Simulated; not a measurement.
NaI (rocksalt), relaxed with r2SCAN, was run under altered settings. All numbers are computed, without spin polarisation but where a row says otherwise.

```yaml
crystal:
  lattice:
    - [0.00000, 3.22972, 3.22972]
    - [3.22972, 0.00000, 3.22972]
    - [3.22972, 3.22972, 0.00000]
  atoms:
    - { symbol: Na, position: [0.00000, 0.00000, 0.00000] }
    - { symbol: I, position: [0.50000, 0.50000, 0.50000] }
```

The base run's other keys:
```yaml
kpoints:
  mp_grid: { grid: [4, 4, 4] }
hamiltonian:
  xc: hse06
scf:
  occupations: { method: fixed }
  n_extra_bands: 4
```

It takes 10 iterations with 1363 plane waves at 420 eV and 8 k points, and leaves a mean stress of +0.27 GPa. The gap over this mesh is 4.694 eV.

Outcomes, with energy and stress as changes against the base:

| setting | outcome | ΔF (meV/atom) | Δ mean stress (GPa) | gap on the mesh (eV) | iterations |
| --- | --- | --- | --- | --- | --- |
| hamiltonian.xc: wpbeh | converged | – | 0.0 | 4.593 | 10 |
| PBE hybrid, exx coeff 1.5, omega 0.5 1/Å | refused | – | – | – | – |
| PBE hybrid, exx coeff 0.15, unscreened | converged | – | +0.1 | 4.678 | 9 |
| PBE hybrid, exx coeff 1.5, omega 0.2078 1/Å | refused | – | – | – | – |
| scf.occupations: fermi_dirac 4 | cut off | – | – | – | 212 |
| scf.n_bands: 12 | refused | – | – | – | – |

A dash marks a value that wasn't obtained or can't be compared. «Cut off» means the job's short time limit, which needn't be the setting's fault. Stress is positive in compression.

- hamiltonian.xc: wpbeh. The mean stress moves by 0.0 GPa and the gap on the mesh by -0.101 eV (to 4.593). It's another functional on the same cell, so totals aren't comparable.
- PBE hybrid, exx coeff 1.5, omega 0.5 1/Å. The input is refused before any iteration. Error: invalid value for `hamiltonian.xc.exx.coeff`: must be finite and in (0, 1]; got 1.5
- PBE hybrid, exx coeff 0.15, unscreened. That is 15 % exact exchange, at all ranges, against HSE06's 25 % screened at 0.208 1/Å. The mean stress moves by +0.1 GPa and the gap on the mesh by -0.016 eV (to 4.678). Totals of different functionals aren't comparable.
- PBE hybrid, exx coeff 1.5, omega 0.2078 1/Å. The program doesn't start. Error: invalid value for `hamiltonian.xc.exx.coeff`: must be finite and in (0, 1]; got 1.5
- scf.occupations: fermi_dirac 4. The run had no result when its short time limit came, after 212 iterations (the base needs 10). Error: SIGTERM received: cancelled by the caller after 11 completed hybrid outer cycles
- scf.n_bands: 12. The input is refused before any iteration. Error: YAML parse error: line 16 column 3: unknown field `n_bands`, expected one of max_iter, algorithm, n_extra_bands, self_checks, convergence, lower_state_search, omitted_lower_state_checks, lower_solution_reach, mixing, occupations, eigensolver, initial_density, exx

Spin-orbit coupling is left out, which matters wherever the heavy atoms make up the band edges.

The stress of a hybrid is loosely converged in these runs.

The meshes of the hybrids are coarse, so their gaps aren't converged to the digits shown.
